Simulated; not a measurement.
Input

```yaml
crystal:
  lattice:
    - [0.0, 2.3324620846, 2.3324620846]
    - [2.3324620846, 0.0, 2.3324620846]
    - [2.3324620846, 2.3324620846, 0.0]
  atoms:
    - { symbol: Mn, position: [0.0, 0.0, 0.0], spin: 3.0 }
    - { symbol: Mn, position: [0.5, 0.5, 0.5], spin: -3.0 }
hamiltonian:
  xc: lda
  pseudopotentials:
    kind: paw
    paw:
      Mn: "pseudopotentials/Mn.paw"
basis:
  ecutwfc: 420
  fft_grid_basis: typed
kpoints:
  mp_grid: { grid: [12, 12, 12], shift: [0, 0, 0] }
magnetization:
  spin_polarized: true
scf:
  occupations: { method: fermi_dirac, width: 0.05 }
relax:
  max_steps: 60
  f_tol: 0.01
  cell: {}
```

and its output:

```
Warning: the record states the generating functional pbe (its physics header spells it `PBE`), which answers neither for hamiltonian.xc's functional nor for the lda family's — results may be inconsistent (PPs are generated against a specific XC)
Engine: dft, x86_64-unknown-linux-gnu
Pseudopotentials: kind: paw
Pseudopotential: Mn, paw, valence charge 15, recommended cutoff 420 eV (normal) 
Functional definition: SPW92
  exchange = slater_x
  correlation = pw_c
Crystal: 2 atoms, lattice volume = 25.379 Å³
Basis set: ecut = 420 eV, 531 PW (Γ)
Bands: 22, of which v1, the nominal top of the filled ones, is band 15 counted from 1 (14 counted from 0)
Symmetry: 48 space group operations
Space group: Fm-3m (ITA 225), of the structure as read, at distance tolerance 2.9e-5 Å
Magnetic group: BNS 225.121 (UNI 1623), of the structure as read, at distance tolerance 2.9e-5 Å
k-points: 72 of 1728
Non-local potential: Mn, projectors of the file, l = 0: 3, l = 1: 2, l = 2: 3, l = 3: 1
PAW form: soft (Blöchl's): semilocal exchange-correlation on the pseudo side does not see the compensation charge
PAW frozen core: Mn, regenerated for the run's functional, and the local potential with it (the file was generated under x = pbe(κ = 0.804, μ = 0.2195149727645171), c = pbe(β = 0.06672455060314922))
PAW one-centre angular grid: Mn, 590 points (default); XC on 64 Gauss nodes
Initial density: superposition of atomic densities (chi_scale 0.1, normalization cell)
Starting moments: Σ|m| = 6 μB on 2 of 2 sites
Starting magnetic order: antiferromagnet; a translation exchanges its spin sublattices: spin-degenerate at every k-point
Initial wavefunctions: pseudopotential atomic-orbital guess
Functional: x = slater, c = lda
SCF iter   1: F=—  HF=-7679.540618 eV  |F-HF|=—  |Δ(HF+E_count)|=         —  Δρ=6.07e-2 (↑6.07e-2 ↓6.07e-2)  dr2=1.73e0  dr2_m=2.28e-1  M=0.000 μB ∫|m|=5.046 μB  β_m=0.30  ethr=3.10e-3  ⟨swp⟩=3.5  Hψ=5853  notcnv=0
Mixer restart at iter 1: flushing history
spin=Collinear: Kerker preconditioning applied to the charge; magnetization (m = ρ↑ − ρ↓) channel mixes plain (no charge-response kernel on spin).
SCF iter   2: F=—  HF=-7679.119461 eV  |F-HF|=—  |Δ(HF+E_count)|=   4.21e-1  Δρ=2.72e-2 (↑2.72e-2 ↓2.72e-2)  dr2=2.08e-1  dr2_m=7.48e-2  M=0.000 μB ∫|m|=5.084 μB  β_m=0.39  ethr=3.10e-3  ⟨swp⟩=2.9  Hψ=2972  notcnv=0  defer=92
SCF iter   3: F=—  HF=-7679.627405 eV  |F-HF|=—  |Δ(HF+E_count)|=         —  Δρ=6.06e-2 (↑6.06e-2 ↓6.06e-2)  dr2=2.29e-1  dr2_m=7.66e-1  M=0.000 μB ∫|m|=4.147 μB  β_m=1.00  ethr=6.93e-4  ⟨swp⟩=2.5  Hψ=2386  notcnv=0  defer=92
Mixer restart at iter 3: flushing history
...
SCF iter   7: F=—  HF=-7680.899588 eV  |F-HF|=—  |Δ(HF+E_count)|=   1.82e-8  Δρ=4.04e-6 (↑4.04e-6 ↓4.04e-6)  dr2=8.63e-9  dr2_m=2.42e-11  M=0.000 μB ∫|m|=3.027 μB  β_m=0.83  ethr=4.09e-11  ⟨swp⟩=2.0  Hψ=2014  notcnv=0
SCF iter   8: F=—  HF=-7680.899588 eV  |F-HF|=—  |Δ(HF+E_count)|=   2.47e-8  Δρ=1.64e-6 (↑1.64e-6 ↓1.64e-6)  dr2=1.37e-9  dr2_m=5.31e-12  M=0.000 μB ∫|m|=3.027 μB  β_m=0.86  ethr=2.88e-11  ⟨swp⟩=1.0  Hψ=1584  notcnv=0
SCF iter   9: F=—  HF=-7680.899588 eV  |F-HF|=—  |Δ(HF+E_count)|=   7.12e-9  Δρ=3.75e-7 (↑3.75e-7 ↓3.75e-7)  dr2=5.88e-11  dr2_m=3.74e-12  M=0.000 μB ∫|m|=3.027 μB  β_m=0.93  ethr=4.58e-12  ⟨swp⟩=1.0  Hψ=1586  notcnv=0
SCF iter  10: F=—  HF=-7680.899588 eV  |F-HF|=—  |Δ(HF+E_count)|=  5.40e-10  Δρ=4.48e-8 (↑4.48e-8 ↓4.48e-8)  dr2=8.45e-13  dr2_m=5.65e-15  M=0.000 μB ∫|m|=3.027 μB  β_m=0.97  ethr=1.00e-12  ⟨swp⟩=1.0  Hψ=1585  notcnv=0
SCF iter  11: F=-7680.899588 eV  HF=-7680.899588 eV  |F-HF|=1.82e-12  |Δ(HF+E_count)|=  1.27e-11  Δρ=8.61e-9 (↑8.61e-9 ↓8.61e-9)  dr2=5.65e-14  dr2_m=2.24e-15  M=0.000 μB ∫|m|=3.027 μB  ethr=1.00e-12  ⟨swp⟩=3.3  Hψ=5450  notcnv=0
SCF 6 converged in 11 iterations: F = -7680.899588 eV  dr2 = 5.65e-14
relax step   6: F+E_penalty+E_count = -7680.89958805 eV  Δ(F+E_penalty+E_count) = +6.315e-4 eV  max|allowed force component| = 1.445e-45 eV/Å  Δτ_max = 0.0000 Å  P = -0.034 GPa  Ω = 23.135 Å³  stress off target by 3.39e-2 GPa  SCF on the basis re-selected at this cell (its energy is not comparable with the rows above)  (11 SCF iters)
basis re-selected at this cell: Δ(F+E_penalty+E_count) = +6.315e-4 eV, ΔP = -0.032 GPa vs the last step (what re-selecting the basis moved, of the pressure what is left beyond the Pulay correction that the steps carried, after the strain that the cell walked since its last selection, with what the two solves' SCF thresholds leave and, on support functions, any second-order correction that the steps lacked; it is no measure of the basis error at this ecutwfc). This SCF's stress stands 3.39e-2 GPa from its target on what of the cell is left free (relax.cell.stress_tol is 5.00e-2 GPa) and its largest allowed force component is 1.45e-45 eV/Å (relax.f_tol is 1.00e-2 eV/Å): within both
SCF converged after 11 iterations
Magnetization: 0.0000 μB (15.0000 up, 15.0000 down)
Absolute magnetization: 3.0272 μB (∫|ρ↑−ρ↓|, with the PAW one-centre terms)
Spin contamination: 0.9528 ħ² per cell (⟨S²⟩ above its minimum at these occupations)
Per-site moments (μB) at R_I (Å): [(1.407713157927983, 0.9329065806396943), (-1.407713157927983, 0.9329065806396943)]
Free energy (F): -7680.899588 eV
Harris-Foulkes:  -7680.899588 eV  (|F-HF|=1.82e-12)
Internal energy: -7680.882245 eV  (E = F + TS)
E sigma→0 (E₀):  -7680.890917 eV
Entropy (-TS):   -0.017343 eV (-8.672 meV/atom)
Fermi energy:    18.776249 eV
--- Per-component energies (eV) ---
  E_band       = -363.086574
  E_kinetic    = 620.928103
  E_local      = -3447.565682  (includes V_loc(G=0)·N_el)
  E_nonlocal   = 490.631494
  E_hartree    = 1432.423380
  E_xc         = -229.433566
  E_vxc        = -295.335980  (∫ρ·V_xc dr)
  E_paw        = -2483.966720  (= ΣΔE_a)
  E_vpaw       = -596.591265  (= ΣTr[D̂ρ^β])
  E_aug_tail   = -0.000019  (compensation charges beyond the density's cutoff)
  E_ewald      = -4064.667140
  E_core_change = 0.767906  (= ΣΔE_core)
  E_smearing   = -0.017343  (= −TS)
  E_closure    = 0.000000  (closes the sum)
  Σ components = -7680.899588   (vs F -7680.899588, Δ=0.00e0)
--- Forces (eV/Å), atoms counted from 1 ---
  atom   1  Mn    -0.00000000     0.00000000     0.00000000
  atom   2  Mn     0.00000000    -0.00000000    -0.00000000
  max |Σ_I F_I| component: 4.98e-29 eV/Å
--- Stress (GPa, compression-positive) ---
       -0.033918      -0.000000      -0.000000
       -0.000000      -0.033918      -0.000000
       -0.000000      -0.000000      -0.033918
  P = ⅓ Tr σ = -0.0339 GPa (-0.339 kbar)
--- Relaxed structure (5 steps of the walk, 5 accepted, 1 SCFs on fresh bases) ---
  F+E_penalty+E_count = -7680.89958805 eV   max|allowed force component| = 1.445e-45 eV/Å   (the final SCF, on the basis selected at the relaxed cell)
  cell:  # Å, volume = 23.1352 Å³
    - [3.72599080424218e-33, 2.261591710641683, 2.261591710641683]
    - [2.261591710641683, 2.031779592929837e-33, 2.261591710641683]
    - [2.261591710641683, 2.261591710641683, 1.5031347497041992e-33]
  atoms:
    - { symbol: Mn, position: [0.0, 0.0, 0.0] }
    - { symbol: Mn, position: [0.5, 0.5, 0.5] }
```

Time and hardware: the run behind this (2 atoms in its input) took 11 s on 2 threads (processor not recorded). The program was a development build.
